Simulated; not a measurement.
**MnSi: single point with PBE**

The system is MnSi.

```
Mn Si
1.0
     3.07218    0.00000    0.00000
     0.00000    3.07218    0.00000
     0.00000    0.00000    3.07218
Mn Si
1 1
Direct
  0.00000 0.00000 0.00000
  0.50000 0.50000 0.50000
```

The cell was built by a generator and needn't be a form met in nature.

```yaml
Program: an electronic-structure code
Task: single point
Functional: PBE
Potentials_or_basis: all-electron LAPW, scalar-relativistic
Cutoff: 207 eV (chosen from the basis error)
Basis_error_allowed: 0.001 eV/atom
k_mesh: 9 × 9 × 9
Occupations: fermi-dirac, width 0.05 eV
Spin: collinear spin, ferromagnetic start
Starting_moments: "[4.0, 0.0] μB"
```

| Quantity | Value |
| --- | --- |
| Pressure | -30.6 GPa |
| Band gap on the k mesh | none (metal or under the smearing width) |
| Net moment | 0.98 μB per cell |
| Absolute moment | 1.26 μB per cell |
| Site moments | Mn +1.12; Si -0.10 μB |
| Loewdin charges | Mn +0.45; Si -0.25 e |

Levels at points of the mesh, in eV from the Fermi level:
Spin up:
```
           k point  band 11  band 12  band 13  band 14  band 15  band 16  band 17  band 18
(0.00, 0.00, 0.00)    -2.27    -0.60    -0.60    -0.60     2.64     2.64     2.64     7.63
```
Spin down:
```tsv
k point	band 9	band 10	band 11	band 12	band 13	band 14	band 15	band 16	band 17	band 18
(0.00, 0.00, 0.00)	-11.52	-1.80	-1.80	0.67	0.67	0.67	2.57	2.57	2.57	7.69
```

Run time: 39 s on 2 threads of Arm Neoverse V2 (shared host), peak memory 0.4 GiB.

Caveat: the atomic charges don't sum to the cell's charge; the pressure on the cell as given is tens of GPa; the moment fell far below its start of 4 μB, so a state of higher moment may lie lower in energy.
